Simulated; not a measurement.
Level of theory: DFT PBE, scalar-relativistic, plane waves, PAW. Settings: cutoff 420 eV, Γ-centred meshes spaced at most about 0.3 Å⁻¹, and about 0.25 Å⁻¹ or finer for metals (2π included), Gaussian smearing. No spin polarisation.

Temperature and zero-point effects are left out.

Two forms of Sn4Ge3Te were relaxed alike.

A. Space group I-42m (No. 121), tetragonal, a = 6.419 Å, c = 13.098 Å. Sn has 3 Ge at 2.73 Å and 1 Te at 3.04 Å; around Ge on a site of symmetry -42m lie 4 Sn at 2.73 Å; Ge on a site of symmetry -4 has 4 Sn at 2.73 Å; Te is surrounded by 4 Sn at 3.04 Å.

B. Space group Cmmm (No. 65), orthorhombic, a = 8.501 Å, b = 11.862 Å, c = 4.145 Å. Sn on a site of symmetry m2m is surrounded by 5 Ge at 2.85–2.97 Å and 1 Te at 3.08 Å; Sn on a site of symmetry 2mm is surrounded by 4 Ge at 2.84–2.97 Å and 2 Te at 3.11 Å; Ge on a site of symmetry 2/m has 6 Sn at 2.97 Å; Ge on a site of symmetry mmm is surrounded by 6 Sn at 2.84–2.85 Å; Te has 6 Sn at 3.08–3.11 Å.

Question: Which would you expect to be lower, and how large is the difference?

Answer: B is lower, by 21 meV/atom. A has space group I-42m (No. 121), 33.7 Å³/atom and no gap on its mesh; B has space group Cmmm (No. 65), 26.1 Å³/atom and no gap. Counting Ge or Te atoms around Sn (for each partner element, those within 1.25 times its shortest distance or 1.15 times the sum of covalent radii, where it is the nearest in units of that sum or under 1.3), A has Sn 4 and B has Sn 6. The denser one is the lower, and pressure would at first widen the difference. Even the lower one lies +0.09 eV/atom against the reference forms of the elements (uncorrected), so neither is stable at this level. Both come from invented guesses.

For metals, differences of a few meV/atom aren't resolved. Spin–orbit coupling, which can matter for Te, is left out. Cells relaxed within their symmetry can be saddle points.
